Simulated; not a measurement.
A crystal relaxed with r2SCAN in a PAW code has space group Cm (No. 8) and a = 10.399 Å, b = 3.137 Å, c = 5.426 Å, β = 100.1°.

```json
{"atom": "Xx", "site": "2a", "x": "0.4990", "y": "0.5000", "z": "0.9986"}
{"atom": "Ga", "site": "2a", "x": "0.0010", "y": "0.5000", "z": "0.5022"}
{"atom": "Xx", "site": "2a", "x": "0.2510", "y": "0.0000", "z": "0.7522"}
{"atom": "Ga", "site": "2a", "x": "0.2490", "y": "0.5000", "z": "0.2472"}
{"atom": "N", "site": "2a", "x": "0.0582", "y": "0.5000", "z": "0.1787"}
{"atom": "N", "site": "2a", "x": "0.0667", "y": "0.0000", "z": "0.6974"}
{"atom": "N", "site": "2a", "x": "0.3143", "y": "0.5000", "z": "0.9299"}
{"atom": "N", "site": "2a", "x": "0.3107", "y": "0.0000", "z": "0.4439"}
```

r2SCAN gives a direct gap of 3.36 eV at Γ. With HSE06 the gap is 4.15 eV and direct, at Γ. Meshes: r2SCAN 8×8×6, HSE06 6×6×4.

Task: Which element is Xx?
A. Al
B. Tl
C. In
D. B

Result: A. Xx is Al: AlGaN2 as one 8-atom ordering (Cm) on the zincblende lattice. Around Al lie 4 N at 1.89 Å; around Ga lie 4 N at 1.95 Å; around Al lie 4 N at 1.88–1.90 Å; around Ga lie 4 N at 1.94–1.96 Å; around N lie 2 Al at 1.89 Å and 2 Ga at 1.95 Å; around N lie 3 Al at 1.89–1.90 Å and 1 Ga at 1.96 Å; around N lie 1 Al at 1.88 Å and 3 Ga at 1.94–1.95 Å.

The calculation is spin-unpolarised, and the structure need not be a phase that has been made.

Spin-orbit coupling is left out.

The meshes of the hybrids are coarse, so their gaps aren't converged to the digits shown.

Time and hardware: 6 timed runs behind this (inputs of 8 atoms) needed 13 s to 3.5 min of wall time each (median 70 s), on 4 threads of Arm Neoverse V1. Of these: r2SCAN single point, 23 s; r2SCAN relaxation, 67 s; HSE06 single point, 3.5 min. Launch command: `dft run input.yaml --threads 4 --pin off --max-ram 6451MiB --backend cpu --events-out ev --progress --plain --runs-dir out`. Each time covers all that its run computed. The hosts were shared, and the program was a development build.
